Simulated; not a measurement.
Space group P4/mmm (No. 123). a = 5.001 Å, b = 5.001 Å, c = 11.142 Å, α = 90.00°, β = 90.00°, γ = 90.00°
```tsv
atom	site	symmetry	x	y	z
Cs	1a	4/mmm	0.0000	0.0000	0.0000
Yb	2g	4mm	0.0000	0.0000	0.3309
Yb	1c	4/mmm	0.5000	0.5000	0.0000
Ta	2e	mmm.	0.0000	0.5000	0.5000
W	1d	4/mmm	0.5000	0.5000	0.5000
```

Equation of state of this CsYb3Ta2W structure (not necessarily the ground state), with shape and atoms relaxed at each volume where symmetry leaves them free. It has no gap at any of these volumes. The calculation used DFT PBE, scalar-relativistic, plane waves, PAW.

Settings: cutoff 420 eV, Γ-centred mesh 6×6×4 on the computed 7-atom cell, Gaussian smearing of 0.10 eV; no spin polarisation.

```
V (Å³/atom)  E − E(largest V) (meV/atom)  P (GPa)
     36.221                         6.67     0.96
     37.415                         0.91     0.60
     38.609                        -2.26     0.28
     39.803                        -3.22    -0.01
     40.997                        -2.33    -0.22
     42.191                         0.00    -0.40
```

Q: Fit a third-order Birch–Murnaghan equation, E = E0 + (9V0B0/16)·[(x − 1)³B0' + (x − 1)²(6 − 4x)] with x = (V0/V)^(2/3), to E(V).

A: V0 = 39.80 Å³/atom, B0 = 8 GPa, B0' = 5.2.

Spin-orbit coupling is left out, which matters for the bands of heavy elements. Spin polarisation was left out, and a magnetic state may lie lower.

The cell was found from a structure generator's guess, not taken from experiment. The 4f shell has no Hubbard U here.

Timing: of two of the runs behind this (PBE cell relaxation; inputs of 7 atoms), the shorter took 3.9 min of wall time and the longer 9.8 min, on one thread of Intel Xeon Platinum 8259CL (Skylake/Cascade Lake). Launch command: `dft run input.yaml --threads 1 --pin off --max-ram 2560MiB --backend cpu --events-out ev --progress --plain --runs-dir out`. The hosts were shared, so the times are rough. The program was a development build.
